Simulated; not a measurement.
TePt:

```xyz
2
Lattice="3.9549 0.0000 0.0000 -1.9774 3.4250 0.0000 0.0000 0.0000 3.8598" Properties=species:S:1:pos:R:3 pbc="T T T"
Pt    0.0000    0.0000    0.0000
Te    1.9774    1.1417    1.9299
```

Measurements of this composition are mostly on another form, of space group No. 166.

| Quantity | Value |
| --- | --- |
| Program | unnamed code |
| Task | single point |
| Functional | PBE |
| Potentials or basis | all-electron LAPW, scalar-relativistic |
| Cutoff | 218 eV (chosen from the basis error) |
| Basis error allowed | 0.001 eV/atom |
| k mesh | 8 × 8 × 7 |
| Occupations | fermi-dirac, width 0.05 eV |
| Spin | no spin polarisation |

On this cell: pressure -11.6 GPa; largest force under 0.003 eV/Å; band gap on the k mesh none (metal or under the smearing width).

The same run follows on a disturbed copy (atoms moved at random, drawn with an rms of 0.05 Å):

```
Pt Te
1.0
     3.95488    0.00000    0.00000
    -1.97744    3.42502    0.00000
     0.00000    0.00000    3.85976
Pt Te
1 1
Direct
  0.00851 0.00330 0.98629
  0.65133 0.32939 0.50546
```

**Question.** What changes?

**Answer.** The energy (extrapolated to zero smearing) moves by -5.0 meV/atom; pressure -11.3 GPa; largest force 0.168 eV/Å; band gap on the k mesh none (metal or under the smearing width).

Forces on the atoms (eV/Å):
```
Pt   0.106  0.030 -0.127
Te  -0.106 -0.030  0.127
```

Stress tensor (GPa, compression positive):
```
 -9.80  -0.65  -0.19
 -0.65  -9.50  -0.08
 -0.19  -0.08 -14.68
```

The energy falls, though the first cell shows no forces: that form is unstable against this distortion, unless noise or another electronic state is at work.

Of two timed runs behind this (PBE single point; inputs of 2 atoms), the shorter took 28 s of wall time and the longer 2.5 min, on one thread of Arm Neoverse V1. Launch command: `dft run input.yaml --threads 1 --pin off --max-ram 3072MiB --backend cpu --events-out ev --progress --plain --runs-dir out`. The hosts were shared with other jobs. The program was a development build.
